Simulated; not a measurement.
# C chain started as a dimerised line: period, moment and channels by functional

How many channels does the C chain started as a dimerised line carry, and how sure is the answer?

Program: an electronic-structure code. Level of theory: DFT PBE, plane waves, PAW; relaxation of a chain's period, in the first sound run; inputs show where later runs differ. Results are calculated unless marked as measured.

Most raw output is cut from this account.

**1. The structure**

The cell holds 2 atoms: 2 C. Cell: a = 7.500 Å, b = 7.500 Å, c = 2.888 Å, α = 90.0°, β = 90.0°, γ = 90.0°. Vacuum lies along a and b. The structure's axis is c.

**2. The relaxed wire, level PBE, cutoff 420 eV**

Band widths follow the bond lengths, so the chain is relaxed first. The atoms and the third cell vector are free; the box across stays fixed as vacuum. Moments are seeded so that a magnetic state can form if it lies lower. A Fermi-Dirac smearing is set since the result may be a metal. The pressure printed is a third of the stress's trace over the whole box, vacuum included; only the stress along the axis is relaxed.

The input, input.yaml:

```yaml
crystal:
  lattice:
    - [7.5, 0.0, 0.0]
    - [0.0, 7.5, 0.0]
    - [0.0, 0.0, 2.888]
  atoms:
    - { symbol: C, position: [0.5, 0.5, 0.0], spin: 0.3 }
    - { symbol: C, position: [0.5, 0.5, 0.45], spin: 0.3 }
magnetization:
  spin_polarized: true
kpoints:
  mp_grid: { grid: [1, 1, 28] }
scf:
  occupations: { method: fermi_dirac, width: 0.05 }
hamiltonian:
  xc: pbe
relax:
  cell: { fix: [a, b, alpha, beta, gamma] }
  max_steps: 60
```

Started as:

```bash
dft run input.yaml --threads 4 --pin off --max-ram 8192MiB --backend cpu --events-out ev --progress --plain --runs-dir out
```

Elapsed: 7.8 s, on 4 threads of Arm Neoverse V2, shared host; peak memory 0.38 GiB; 29 s of CPU time.

The steps of the relaxation:

| step | energy less that of the first step (eV) | largest force component (eV/Å) | pressure (GPa) | volume (Å³) |
| --- | --- | --- | --- | --- |
| 1 | 0.0000 | 0.5074 | -6.16 | 162.45 |
| 2 | -0.8012 | 2.2682 | -3.95 | 154.53 |
| 3 | -1.3193 | 0.1270 | -1.26 | 146.63 |
| 4 | -1.2518 | 0.4110 | 2.78 | 140.51 |
| 5 | -1.3475 | 0.0695 | -0.11 | 144.65 |
| 6 | -1.3426 | 0.3444 | -0.05 | 144.44 |
| 7 | -1.3478 | 0.0993 | 0.01 | 144.44 |
| 8 | -1.3479 | 0.0071 | 0.03 | 144.42 |
| 9* | -1.3451 | 0.0067 | 0.00 | 144.42 |

Relaxation steps marked * repeat the geometry before them on a plane-wave basis chosen anew for their cell, so energy and pressure can jump there. Relaxation steps 4, 6 were tried and not accepted.

Forces are held to the 16 operations that the run works with; a distortion that breaks them can't arise in this run.

| cell as run | before | after | change |
| --- | --- | --- | --- |
| c (Å) | 2.888 | 2.568 | -11.1 % |

The atoms that moved most (Å, along periodic axes as changes of fractional coordinates times the final cell, across vacuum about the mean position):

| atom | dx | dy | dz | length |
| --- | --- | --- | --- | --- |
| C1 | 0.000 | 0.000 | -0.052 | 0.052 |
| C2 | 0.000 | 0.000 | 0.052 | 0.052 |

Final coordinates:

```
C
1.0
     7.50000    0.00000    0.00000
     0.00000    7.50000    0.00000
     0.00000    0.00000    2.56750
C
2
Direct
  0.50000 0.50000 0.97982
  0.50000 0.50000 0.47018
```

This step gave:

- energy at zero smearing: -499.9191 eV
- cell length along the wire: 2.568 Å

The cell's length comes to 2.568 Å with no moment.

**3. The wire at its relaxed period, level PBE, functional PBE**

This step: DFT PBE, plane waves, PAW; channels and complex bands of a perfect chain.

At the relaxed period the Bloch states of the perfect chain are found at each energy: those that move forward count the open channels, and those that decay describe how a disturbance dies away inside the wire itself. An energy step of 0.035 eV is under the 0.039 eV that the program asks for its thermal average at 300 K.

The input, input.yaml:

```yaml
crystal:
  lattice:
    - [7.5, 0.0, 0.0]
    - [0.0, 7.5, 0.0]
    - [0.0, 0.0, 2.5675029474]
  atoms:
    - { symbol: C, position: [0.5, 0.5, 0.979823127] }
    - { symbol: C, position: [0.5, 0.5, 0.470176873] }
kpoints:
  mp_grid: { grid: [1, 1, 32] }
  band_path: { path: ["Γ", Z], npoints: 60 }
scf:
  occupations: { method: fermi_dirac, width: 0.05 }
hamiltonian:
  xc: pbe
output:
  transmission:
    e_range: [-2, 2]
    de: 0.035
    kmesh: [1, 1]
    reduced_basis: true
    leads: [[0, 0]]
  dos: { projected: true, e_range: [-6, 4] }
  write_potential: true
  write_density: true
  volumetric_format: npy
  elf: true
```

It took 16 s on 4 threads; peak memory 0.44 GiB; 54 s of CPU time.

Numbers from this step:

```
energy at zero smearing                                         : -499.9205 eV
channels at the energy nearest the Fermi level, one spin        : 0
conductance of the lead as this run defines it                  : 7.06e-4 G₀
slowest decay in the lead at the energy nearest the Fermi level : 0.0263 Å⁻¹
band gap                                                        : 0.4425 eV
```

Table of open channels of the lead, one spin by energy, zero at the Fermi level:

| energy (eV) | open channels of the lead, one spin |
| --- | --- |
| -2.00 | 2 |
| -1.90 | 2 |
| -1.79 | 2 |
| -1.69 | 2 |
| -1.58 | 2 |
| -1.48 | 2 |
| -1.37 | 2 |
| -1.23 | 2 |
| -1.12 | 2 |
| -1.02 | 2 |
| -0.92 | 2 |
| -0.81 | 2 |
| -0.70 | 2 |
| -0.60 | 2 |
| -0.49 | 2 |
| -0.39 | 2 |
| -0.28 | 2 |
| -0.18 | 0 |
| -0.07 | 0 |
| -0.01 | 0 |
| 0.07 | 0 |
| 0.17 | 0 |
| 0.28 | 2 |
| 0.38 | 2 |
| 0.48 | 2 |
| 0.59 | 2 |
| 0.69 | 2 |
| 0.80 | 2 |
| 0.91 | 2 |
| 1.01 | 2 |
| 1.11 | 2 |
| 1.22 | 2 |
| 1.36 | 2 |
| 1.47 | 2 |
| 1.57 | 2 |
| 1.68 | 2 |
| 1.78 | 2 |
| 1.89 | 2 |
| 1.99 | 2 |

The slowest values at each energy, most degenerate partners merged, listed up to 1.5 1/Å. Table of Im kz of the slowest decaying states by energy, zero at the Fermi level:

| energy (eV) | decay 1 (Å⁻¹) | decay 2 (Å⁻¹) | decay 3 (Å⁻¹) | decay 4 (Å⁻¹) |
| --- | --- | --- | --- | --- |
| -2.0000 | 0.862 | 1.28 | 1.48 | - |
| -1.7550 | 0.864 | 1.25 | 1.45 | - |
| -1.5100 | 0.866 | 1.23 | 1.43 | 1.48 |
| -1.2650 | 0.867 | 1.20 | 1.41 | 1.46 |
| -0.9850 | 0.867 | 1.17 | 1.38 | 1.43 |
| -0.7400 | 0.866 | 1.14 | 1.36 | 1.41 |
| -0.4950 | 0.865 | 1.11 | 1.33 | 1.39 |
| -0.2500 | 0.864 | 1.08 | 1.31 | 1.36 |
| -0.0050 | 0.0263 | 0.861 | 1.05 | 1.29 |
| 0.2400 | 0.858 | 1.02 | 1.26 | 1.31 |
| 0.4850 | 0.855 | 0.985 | 1.23 | 1.29 |
| 0.7650 | 0.850 | 0.945 | 1.20 | 1.26 |
| 1.0100 | 0.845 | 0.910 | 1.18 | 1.23 |
| 1.2550 | 0.840 | 0.872 | 1.15 | 1.21 |
| 1.5000 | 0.833 | 1.12 | 1.18 | 1.30 |
| 1.7450 | 0.794 | 0.825 | 1.09 | 1.15 |

The electronic bands at the labelled points (eV, zero at the Fermi level):

| point | band 3 | band 4 | band 5 | band 6 | band 7 | band 8 |
| --- | --- | --- | --- | --- | --- | --- |
| Γ | -5.31 | -5.31 | 4.05 | 6.29 | 6.78 | 6.78 |
| halfway | -3.97 | -3.97 | 5.41 | 6.17 | 6.17 | 7.72 |
| Z | -0.22 | -0.22 | 0.22 | 0.22 | 9.23 | 9.35 |

Valence density in the ca plane at fractional y = 0.500, with atoms of C within 0.2 Å of it. It is the smooth field of the valence electrons, not physical close to the nuclei.

Ten even steps from '0' (0.0 e/Å³) to '9' (2.4 e/Å³), each cell a mean:
```
0000000000000
0000000000000
0000000000000
0000000000000
0000000000000
0000000000000
0000000000000
0000000000000
1111111100001
3332333222222
6666666666666
7899987799987
6788876777776
4444444443344
1111111111111
0000000000000
0000000000000
0000000000000
0000000000000
0000000000000
0000000000000
0000000000000
0000000000000
0000000000000
```
Columns run along c (2.6 Å), rows up along a (7.5 Å). Atoms in or near the plane, at fractional coordinates: C at (0.98, 0.50), C at (0.47, 0.50).

ELF in the ca plane at fractional y = 0.500, with atoms of C within 0.2 Å of it. It is the smooth field of the valence electrons, not physical close to the nuclei.

Ten even steps from '_' (0.00) to '@' (0.89), each cell a mean:
```
__________________________
__________________________
__________________________
__________________________
__________________________
____......________________
::::::::::::::............
====++++++======--------==
**##########**************
##%%@@@@%%%%####%%%%%%%%##
--**@@@@@@++--==%%@@@@##==
__--@@@@%%::__..##@@@@**..
::++@@@@%%==::--%%@@@@##--
**##@@@@@@##****%%@@@@%%**
####%%%%%%################
++++******++++++========++
::----------::::::::::::::
..............____________
__________________________
__________________________
__________________________
__________________________
__________________________
__________________________
```
Columns run along c (2.6 Å), rows up along a (7.5 Å). Atoms in or near the plane, at fractional coordinates: C at (0.98, 0.50), C at (0.47, 0.50).

Electrostatic potential energy in the ca plane at fractional y = 0.500, with atoms of C within 0.2 Å of it. With pseudopotentials it is smooth inside the atoms' cores, unlike the true potential.

Ten even steps from '0' (-71 eV) to '9' (1 eV), each cell a mean:
```
9999999999999
9999999999999
9999999999999
9999999999999
9999999999999
9999999999999
9999999999999
9999999999999
9999999999999
7788877788887
1256521246642
0024200014410
0145310036520
5678755578865
8999998999998
9999999999999
9999999999999
9999999999999
9999999999999
9999999999999
9999999999999
9999999999999
9999999999999
9999999999999
```
Columns run along c (2.6 Å; values clipped at the 3rd and 97th percentile), rows up along a (7.5 Å). Atoms in or near the plane, at fractional coordinates: C at (0.98, 0.50), C at (0.47, 0.50).

By hand: the program gives 9.7218 × 10^10 S/m² over the cell's cross-section of 56.25 Å² = 5.625 × 10^-19 m², so one cell conducts 5.469 × 10^-8 S. Divided by G0 = 2e²/h = 7.748 × 10^-5 S this is 7.1e-4 G0, a resistance of 18287 kΩ.

At the computed energy nearest the Fermi level there are 0 channels a spin, and the thermal average gives 7.1e-4 G₀; the gap is 0.44 eV.

**4. The relaxed wire**

This step: DFT RPBE, plane waves, PAW; relaxation of a chain's period.

The relaxation is repeated under another functional. RPBE strengthens the exchange enhancement and tends to longer, weaker bonds than PBE.

The input, input.yaml:

```yaml
crystal:
  lattice:
    - [7.5, 0.0, 0.0]
    - [0.0, 7.5, 0.0]
    - [0.0, 0.0, 2.888]
  atoms:
    - { symbol: C, position: [0.5, 0.5, 0.0], spin: 0.3 }
    - { symbol: C, position: [0.5, 0.5, 0.45], spin: 0.3 }
magnetization:
  spin_polarized: true
kpoints:
  mp_grid: { grid: [1, 1, 28] }
scf:
  occupations: { method: fermi_dirac, width: 0.05 }
hamiltonian:
  xc: rpbe
relax:
  cell: { fix: [a, b, alpha, beta, gamma] }
  max_steps: 60
```

Wall time 7.7 s (4 threads); peak memory 0.37 GiB; 28 s of CPU time.

The steps of the relaxation:

| step | energy less that of the first step (eV) | largest force component (eV/Å) | pressure (GPa) | volume (Å³) |
| --- | --- | --- | --- | --- |
| 1 | 0.0000 | 0.5906 | -5.93 | 162.45 |
| 2 | -0.7683 | 2.2979 | -3.71 | 154.53 |
| 3 | -1.2441 | 0.0942 | -1.08 | 146.81 |
| 4 | -1.1993 | 0.0460 | 2.25 | 141.60 |
| 5 | -1.2648 | 0.0563 | -0.07 | 145.08 |
| 6 | -1.2628 | 0.4013 | -0.03 | 144.92 |
| 7 | -1.2650 | 0.0112 | -0.01 | 144.95 |
| 8 | -1.2650 | 0.0043 | 0.02 | 144.90 |
| 9* | -1.2627 | 0.0039 | 0.00 | 144.90 |

Relaxation steps marked * repeat the geometry before them on a plane-wave basis chosen anew for their cell, so energy and pressure can jump there. Relaxation steps 4, 6 were tried and not accepted.

Forces are held to the 16 operations that the run works with; a distortion that breaks them can't arise in this run.

| cell as run | before | after | change |
| --- | --- | --- | --- |
| c (Å) | 2.888 | 2.576 | -10.8 % |

The atoms that moved most (Å, along periodic axes as changes of fractional coordinates times the final cell, across vacuum about the mean position):

| atom | dx | dy | dz | length |
| --- | --- | --- | --- | --- |
| C1 | 0.000 | 0.000 | -0.052 | 0.052 |
| C2 | 0.000 | 0.000 | 0.052 | 0.052 |

Final coordinates:

```xyz
2
Lattice="7.5000 0.0000 0.0000 0.0000 7.5000 0.0000 0.0000 0.0000 2.5761" Properties=species:S:1:pos:R:3
C     3.7500    3.7500   -0.0515
C     3.7500    3.7500    1.2108
```

The cell's length comes to 2.576 Å, +0.3 % against the first run, with no moment.

**5. The perfect wire, level RPBE, functional RPBE**

This step: DFT RPBE, plane waves, PAW; channels and complex bands of a perfect chain.

The channels are counted again under RPBE, at the period that it gave.

The input, input.yaml:

```yaml
crystal:
  lattice:
    - [7.5, 0.0, 0.0]
    - [0.0, 7.5, 0.0]
    - [0.0, 0.0, 2.5760631078]
  atoms:
    - { symbol: C, position: [0.5, 0.5, 0.979993002] }
    - { symbol: C, position: [0.5, 0.5, 0.470006998] }
kpoints:
  mp_grid: { grid: [1, 1, 32] }
  band_path: { path: ["Γ", Z], npoints: 60 }
scf:
  occupations: { method: fermi_dirac, width: 0.05 }
hamiltonian:
  xc: rpbe
output:
  transmission:
    e_range: [-2, 2]
    de: 0.035
    kmesh: [1, 1]
    reduced_basis: true
    leads: [[0, 0]]
  dos: { projected: true, e_range: [-6, 4] }
```

Run time: 15 s. Hardware: 4 threads; peak memory 0.43 GiB; 55 s of CPU time.

The open channels of the lead, one spin by energy, zero at the Fermi level:

| energy (eV) | open channels of the lead, one spin |
| --- | --- |
| -2.000 | 2 |
| -1.790 | 2 |
| -1.615 | 2 |
| -1.405 | 2 |
| -1.195 | 2 |
| -0.985 | 2 |
| -0.810 | 2 |
| -0.600 | 2 |
| -0.390 | 2 |
| -0.215 | 0 |
| -0.005 | 0 |
| 0.205 | 0 |
| 0.415 | 2 |
| 0.590 | 2 |
| 0.800 | 2 |
| 1.010 | 2 |
| 1.185 | 2 |
| 1.395 | 2 |
| 1.605 | 2 |
| 1.815 | 2 |

At the computed energy nearest the Fermi level there are 0 channels a spin, and the thermal average gives 4.9e-4 G₀; the gap is 0.46 eV.

For the conductance of the lead as this run defines it, step 3 gave 7.1e-4 G₀; this run, with RPBE, gives 4.9e-4 G₀ (-31 %).

**6. The relaxed wire**

This step: DFT PBEsol, plane waves, PAW; relaxation of a chain's period.

The relaxation is repeated under another functional. PBEsol weakens PBE's gradient terms and usually lands between LDA and PBE.

The input, input.yaml:

```yaml
crystal:
  lattice:
    - [7.5, 0.0, 0.0]
    - [0.0, 7.5, 0.0]
    - [0.0, 0.0, 2.888]
  atoms:
    - { symbol: C, position: [0.5, 0.5, 0.0], spin: 0.3 }
    - { symbol: C, position: [0.5, 0.5, 0.45], spin: 0.3 }
magnetization:
  spin_polarized: true
kpoints:
  mp_grid: { grid: [1, 1, 28] }
scf:
  occupations: { method: fermi_dirac, width: 0.05 }
hamiltonian:
  xc: pbesol
relax:
  cell: { fix: [a, b, alpha, beta, gamma] }
  max_steps: 60
```

It took 9.8 s on 4 threads; peak memory 0.37 GiB; 36 s of CPU time.

The steps of the relaxation:

| step | energy less that of the first step (eV) | largest force component (eV/Å) | pressure (GPa) | volume (Å³) |
| --- | --- | --- | --- | --- |
| 1 | 0.0000 | 0.6068 | -6.26 | 162.45 |
| 2 | -0.8203 | 2.3232 | -4.07 | 154.53 |
| 3 | -1.3583 | 0.0812 | -1.38 | 146.64 |
| 4 | -1.2611 | 0.0755 | 3.25 | 139.72 |
| 5 | -1.3909 | 0.0565 | -0.15 | 144.54 |
| 6 | -1.3886 | 0.3730 | -0.03 | 144.27 |
| 7 | -1.3914 | 0.0263 | -0.06 | 144.38 |
| 8 | -1.3915 | 0.0267 | 0.04 | 144.24 |
| 9 | -1.3915 | 0.0014 | 0.02 | 144.26 |
| 10* | -1.3886 | 0.0009 | -0.01 | 144.26 |
| 11 | -1.3886 | 0.0010 | 0.01 | 144.23 |
| 12 | -1.3886 | 0.0000 | 0.01 | 144.23 |
| 13* | -1.3886 | 0.0000 | 0.01 | 144.23 |

Relaxation steps marked * repeat the geometry before them on a plane-wave basis chosen anew for their cell, so energy and pressure can jump there. Relaxation steps 4, 6 were tried and not accepted.

The run keeps the 16 symmetry operations that it works with, so distortions that break them were not tested.

| cell as run | before | after | change |
| --- | --- | --- | --- |
| c (Å) | 2.888 | 2.564 | -11.2 % |

The atoms that moved most (Å, along periodic axes as changes of fractional coordinates times the final cell, across vacuum about the mean position):

| atom | dx | dy | dz | length |
| --- | --- | --- | --- | --- |
| C1 | 0.000 | 0.000 | -0.052 | 0.052 |
| C2 | 0.000 | 0.000 | 0.052 | 0.052 |

Final coordinates:

```cif
data_structure
_symmetry_space_group_name_H-M 'P 1'
_symmetry_Int_Tables_number 1
_cell_length_a 7.5000
_cell_length_b 7.5000
_cell_length_c 2.5641
_cell_angle_alpha 90.000
_cell_angle_beta 90.000
_cell_angle_gamma 90.000
_cell_volume 144.23
loop_
_atom_site_label
_atom_site_type_symbol
_atom_site_fract_x
_atom_site_fract_y
_atom_site_fract_z
_atom_site_occupancy
C1 C 0.50000 0.50000 0.97953 1
C2 C 0.50000 0.50000 0.47047 1
```

The cell's length comes to 2.564 Å, -0.1 % against the first run, with no moment.

The cell shrank by 11.2 % in its periodic edges. First to last step the energy falls by 1.389 eV, across changes of basis; the largest move, 0.05 Å, is that of C1 and 1 other atom alike.

**7. The wire at its relaxed period, level PBEsol, functional PBEsol**

This step: DFT PBEsol, plane waves, PAW; channels and complex bands of a perfect chain.

The channels are counted again under PBEsol, at the period that it gave.

The input, input.yaml:

```yaml
crystal:
  lattice:
    - [7.5, 0.0, 0.0]
    - [0.0, 7.5, 0.0]
    - [0.0, 0.0, 2.564123401]
  atoms:
    - { symbol: C, position: [0.5, 0.5, 0.979526429] }
    - { symbol: C, position: [0.5, 0.5, 0.470473571] }
kpoints:
  mp_grid: { grid: [1, 1, 32] }
  band_path: { path: ["Γ", Z], npoints: 60 }
scf:
  occupations: { method: fermi_dirac, width: 0.05 }
hamiltonian:
  xc: pbesol
output:
  transmission:
    e_range: [-2, 2]
    de: 0.035
    kmesh: [1, 1]
    reduced_basis: true
    leads: [[0, 0]]
  dos: { projected: true, e_range: [-6, 4] }
```

Run time: 15 s. Hardware: 4 threads; peak memory 0.44 GiB.

The open channels of the lead, one spin by energy, zero at the Fermi level:

energy (eV), open channels of the lead, one spin and a bar:
```
   -2.000       2.00 ##############################
   -1.895       2.00 ##############################
   -1.790       2.00 ##############################
   -1.685       2.00 ##############################
   -1.615       2.00 ##############################
   -1.510       2.00 ##############################
   -1.405       2.00 ##############################
   -1.300       2.00 ##############################
   -1.195       2.00 ##############################
   -1.090       2.00 ##############################
   -0.985       2.00 ##############################
   -0.915       2.00 ##############################
   -0.810       2.00 ##############################
   -0.705       2.00 ##############################
   -0.600       2.00 ##############################
   -0.495       2.00 ##############################
   -0.390       2.00 ##############################
   -0.285       2.00 ##############################
   -0.215       2.00 ##############################
   -0.110       0.00 
   -0.005       0.00 
    0.100       0.00 
    0.205       0.00 
    0.310       2.00 ##############################
    0.415       2.00 ##############################
    0.485       2.00 ##############################
    0.590       2.00 ##############################
    0.695       2.00 ##############################
    0.800       2.00 ##############################
    0.905       2.00 ##############################
    1.010       2.00 ##############################
    1.115       2.00 ##############################
    1.185       2.00 ##############################
    1.290       2.00 ##############################
    1.395       2.00 ##############################
    1.500       2.00 ##############################
    1.605       2.00 ##############################
    1.710       2.00 ##############################
    1.815       2.00 ##############################
    1.885       2.00 ##############################
```

At the computed energy nearest the Fermi level there are 0 channels a spin, and the thermal average gives 0.00136 G₀; the gap is 0.41 eV.

For the conductance of the lead as this run defines it, step 3 gave 7.1e-4 G₀; this run, with PBEsol, gives 0.00136 G₀ (+93 %).

[end of part 1 of 2]

[Logs are printed without paths, hosts, clocks, repeated set-up lines and the standing remarks that a program may print on its own settings, such as how far it seeks lower states.]

[Hosts, paths, dates, database ids (printed as entryN), source tags and the programs' standing remarks are cut or masked in the printed files.]
